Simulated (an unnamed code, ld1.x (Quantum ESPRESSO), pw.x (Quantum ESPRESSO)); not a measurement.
# From atom to crystal: TM potential for boron

```
Element                 : B
Generator               : ld1.x (Quantum ESPRESSO) 7.5
Type                    : norm-conserving Troullier–Martins (Kleinman–Bylander form)
Functional              : PBE
Relativity              : scalar-relativistic
Frozen core             : [He]
Valence charge          : 3
Reference configuration : 2s1.5 2p1.5
Partial waves           : 2s (bound): rc 1.70 bohr; 3d channel at 0.5 Ry: rc 3.75 bohr; 2p (bound): rc 3.55 bohr
Local potential         : the p channel
Core correction         : a·sin(br)/r model core inside 1.60 bohr
```

Crystal test: bcc B in pw.x 7.5, no spin, 18³ k-points, Fermi–Dirac smearing 0.01 Ry, cutoffs 50/200 Ry. The reference is all-electron LAPW (unnamed code) with the same functional, mesh and smearing; V0 and B0 come from Birch–Murnaghan fits to the pressures at five volumes. Errors are pseudo minus all-electron; Δ is the rms difference of the E(V) curves that follow from these fits, minima aligned, over ±6 % about the mean V0. Mesh and smearing are coarse, so the numbers serve the comparison and aren't converged zero-temperature values; the lattice is a test structure that the element need not adopt.

All-electron: a0 = 2.308 Å (V0 = 6.15 Å³/atom), B0 = 225.7 GPa.

Question: How far does the potential miss the all-electron equation of state?

Answer: mean pressure error (GPa): +77.41. The pressure does not cross zero within the volumes sampled, so no fit is given. The largest radius (3.75 bohr) exceeds half the bond length (1.89 bohr), so the spheres overlap, which is one possible source of error among others. This is a poor potential for the solid. Atomic configuration tests: 1 of 7 tests not solved or not reliable.

```tsv
V (Å³/atom)	P all-electron (GPa)	P pseudo (GPa)
5.869	11.78	99.63
6.024	4.93	87.23
6.178	-1.02	76.07
6.332	-6.17	66.03
6.487	-10.61	57.01
```

Question: At the middle volume, how do free energy and pressure move when the wave cutoff is lowered (ecutrho kept at four times it)?

Answer:

```tsv
cutoff (Ry)	shift of F (meV/atom)	shift of P (GPa)
22	+15.6	-0.63
30	+12.3	-0.11
40	+5.1	-0.39
```

Input at the middle volume:

```
&control
  calculation='scf', prefix='x', pseudo_dir='./', outdir='./tmp', tstress=.true., disk_io='low'
/
&system
  ibrav=0, nat=1, ntyp=1, ecutwfc=50, ecutrho=200, nbnd=8,
  occupations='smearing', smearing='fd', degauss=0.01
/
&electrons
  conv_thr=1e-09, mixing_beta=0.4, electron_maxstep=70
/
ATOMIC_SPECIES
B 1.0 B.UPF
CELL_PARAMETERS angstrom
  -1.15592406 1.15592406 1.15592406
  1.15592406 -1.15592406 1.15592406
  1.15592406 1.15592406 -1.15592406
ATOMIC_POSITIONS crystal
B 0.0000 0.0000 0.0000
K_POINTS automatic
18 18 18 0 0 0
```

```bash
pw.x < B.scf.in > B.scf.out
```

Lines of the output:

```
Message from routine setup:
     using ibrav=0 with symmetry is DISCOURAGED, use correct ibrav instead
     lattice parameter (alat)  =       3.7835  a.u.
     unit-cell volume          =      41.6912 (a.u.)^3
     number of electrons       =         3.00
     number of Kohn-Sham states=            8
     kinetic-energy cutoff     =      50.0000  Ry
     charge density cutoff     =     200.0000  Ry
     scf convergence threshold =      1.0E-09
     Exchange-correlation= PBE
     number of k points=   195  Fermi-Dirac smearing, width (Ry)=  0.0100
     iteration #  1     ecut=    50.00 Ry     beta= 0.40
     total energy              =      -5.31208238 Ry
     estimated scf accuracy    <       0.00315231 Ry
     iteration #  2     ecut=    50.00 Ry     beta= 0.40
     total energy              =      -5.31230045 Ry
     estimated scf accuracy    <       0.00108451 Ry
     iteration #  3     ecut=    50.00 Ry     beta= 0.40
     total energy              =      -5.31234155 Ry
     estimated scf accuracy    <       0.00000158 Ry
     iteration #  4     ecut=    50.00 Ry     beta= 0.40
     total energy              =      -5.31234229 Ry
     estimated scf accuracy    <       0.00000042 Ry
     iteration #  5     ecut=    50.00 Ry     beta= 0.40
     total energy              =      -5.31234231 Ry
     estimated scf accuracy    <          5.5E-09 Ry
     iteration #  6     ecut=    50.00 Ry     beta= 0.40
     the Fermi energy is    14.9727 ev
!    total energy              =      -5.31234231 Ry
     estimated scf accuracy    <          1.4E-10 Ry
     smearing contrib. (-TS)   =      -0.00077471 Ry
     The total energy is F=E-TS. E is the sum of the following terms:
     one-electron contribution =       4.34241060 Ry
     hartree contribution      =       0.00572015 Ry
     xc contribution           =      -2.16258184 Ry
     ewald contribution        =      -7.49711653 Ry
     convergence has been achieved in   6 iterations
          total   stress  (Ry/bohr**3)                   (kbar)     P=      760.69
```

The run at the middle volume (195 k-points, 6 iterations) took about 4 s on one core of a shared host (Neoverse-V2, 96 threads, 742 GiB, load 59).
